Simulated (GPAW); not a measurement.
## CuO: relaxation of cell and atoms with PBEsol

Crystal: CuO.

```xyz
2
Lattice="2.5526 0.0000 0.0000 0.0000 2.5526 0.0000 0.0000 0.0000 2.5526" Properties=species:S:1:pos:R:3 pbc="T T T"
Cu    0.0000    0.0000    0.0000
O     1.2763    1.2763    1.2763
```

Measurements of this composition are mostly on another form, of space group No. 15.

```
Program             : GPAW 26.7.0
Task                : relaxation of cell and atoms
Functional          : PBEsol
Potentials or basis : PAW data sets generated in the run's folder for this functional
Cutoff              : 800 eV
Basis               : pw
k mesh              : 10 × 10 × 10
Occupations         : fermi-dirac, width 0.05 eV
Spin                : no spin polarisation
Target pressure     : 30 GPa
Maxiter             : 150
Optimizer           : BFGS
Fmax                : 0.02 eV/Å
Max steps           : 60
Target pressure     : 30 GPa
Convergence         : density=1e-05 forces=0.0001
```

* Relaxed volume: 7.82 Å³/atom
* Relaxed cell: a = 2.501 Å, b = 2.501 Å, c = 2.501 Å, α = 90.00°, β = 90.00°, γ = 90.00°
* Space group after relaxing (to 0.05 Å): Pm-3m (No. 221)
* Energy change on relaxing (the enthalpy is what falls): +65.0 meV/atom
* Ionic steps: 4
* Pressure after relaxing: 30.0 GPa
* Band gap on the k mesh: none (metal or under the smearing width)

The path:
```tsv
step	energy change (eV)	largest force (eV/Å)	pressure (GPa)	volume (Å³)
1	0.0000	0.0000	11.79	16.63
2	0.0318	0.0000	17.29	16.30
3	0.1395	0.0000	31.01	15.60
4	0.1300	0.0000	29.95	15.65
```

Final structure:
```cif
data_structure
_symmetry_space_group_name_H-M 'P 1'
_symmetry_Int_Tables_number 1
_cell_length_a 2.5012
_cell_length_b 2.5012
_cell_length_c 2.5012
_cell_angle_alpha 90.000
_cell_angle_beta 90.000
_cell_angle_gamma 90.000
_cell_volume 15.65
loop_
_atom_site_label
_atom_site_type_symbol
_atom_site_fract_x
_atom_site_fract_y
_atom_site_fract_z
_atom_site_occupancy
Cu1 Cu 0.00000 0.00000 0.00000 1
O1 O 0.50000 0.50000 0.50000 1
```

Levels at points of the mesh, in eV from the Fermi level:
| k point | band 5 | band 6 | band 7 | band 8 | band 9 | band 10 | band 11 | band 12 | band 13 | band 14 |
| --- | --- | --- | --- | --- | --- | --- | --- | --- | --- | --- |
| (0.00, 0.00, 0.00) | -2.34 | -2.34 | -1.89 | -1.89 | -1.89 | 1.62 | 16.30 | 16.30 | 21.79 | 21.79 |
| (0.50, 0.00, 0.00) | -3.69 | -1.81 | -1.29 | 0.50 | 0.50 | 7.21 | 9.20 | 17.85 | 18.91 | 18.91 |
| (0.50, 0.50, 0.00) | -2.48 | -2.48 | -2.39 | -1.30 | -1.17 | 5.74 | 12.53 | 12.53 | 18.37 | 26.16 |
| (0.50, 0.50, 0.50) | -1.27 | -1.27 | 0.42 | 0.42 | 0.42 | 6.97 | 6.97 | 6.97 | 15.21 | 24.04 |

Wall time 120 s on 1 thread of Intel(R) Xeon(R) Platinum 8259CL CPU @ 2.50GHz (Skylake/Cascade Lake), on a shared host, peak memory 0.22 GiB.

Caveat: with this Cu data set, volumes or pressures lay over 1.5 % or 2 GPa off other programs in two to four cells of ten; the real-space grid changes only in steps as the cell moves; an odd number of electrons without spin polarisation forces a metal; a magnetic or distorted state may lie lower; the run has no spin polarisation; semilocal functionals often make such compounds metallic where correlation or magnetic order opens a gap, which also shifts bond lengths. With open d or f shells a metallic result of PBEsol can be an artefact of self-interaction; +U or a hybrid may open a gap.
